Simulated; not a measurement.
All numbers below come from an electronic-structure code, DFT PBE, scalar-relativistic, plane waves, PAW. Settings: cutoff 420 eV, Γ-centred meshes spaced at most about 0.3 Å⁻¹, and about 0.25 Å⁻¹ or finer for metals (2π included), Gaussian smearing. No spin polarisation.

All energies are static (0 K, no zero-point motion).

Problem. Which of these relaxed structures of ScTa is the lowest in energy?
A.

```
Sc Ta
1.0
     3.42909    0.00000    0.00000
     0.00000    3.42909    0.00000
     0.00000    0.00000    3.42909
Sc Ta
1 1
Direct
  0.00000 0.00000 0.00000
  0.50000 0.50000 0.50000
```

B.

```
Sc Ta
1.0
     2.88982   -2.97438    0.00000
     2.88982    2.97438    0.00000
     0.00000    0.00000    4.96375
Sc Ta
2 2
Direct
  0.62885 0.37115 0.25000
  0.37115 0.62885 0.75000
  0.10709 0.89291 0.25000
  0.89291 0.10709 0.75000
```

C.

```
Sc Ta
1.0
     1.52190    0.87867    5.07591
    -1.52190    0.87867    5.07591
     0.00000   -1.75734    5.07591
Sc Ta
1 1
Direct
  0.00000 0.00000 0.00000
  0.50000 0.50000 0.50000
```

Solution. C. The next of these, A, lies 245 meV/atom higher. Forms: C CuPt (L1_1) type, R-3m; A caesium chloride type, Pm-3m; B Cmcm. Counting all near atoms (those within 1.25 times the shortest distance at each site; a plus sign parts nearer from farther groups): C has Sc 12, Ta 12; A has Sc 8+6, Ta 8+6; B has Sc 8, Ta 8. All come from invented guesses. The lowest form computed isn't among them: it has the AuCd (B19) type, space group Pmma (No. 51), 20.5 Å³/atom and lies 58 meV/atom below the best shown. Even the lowest of the cells shown lies +0.22 eV/atom against the elements.

These runs have no spin–orbit coupling, which can matter for Ta. Cells relaxed within their symmetry can be saddle points. Some structure types and database cells were kept out of the candidates from the start, so a known form may be missing.
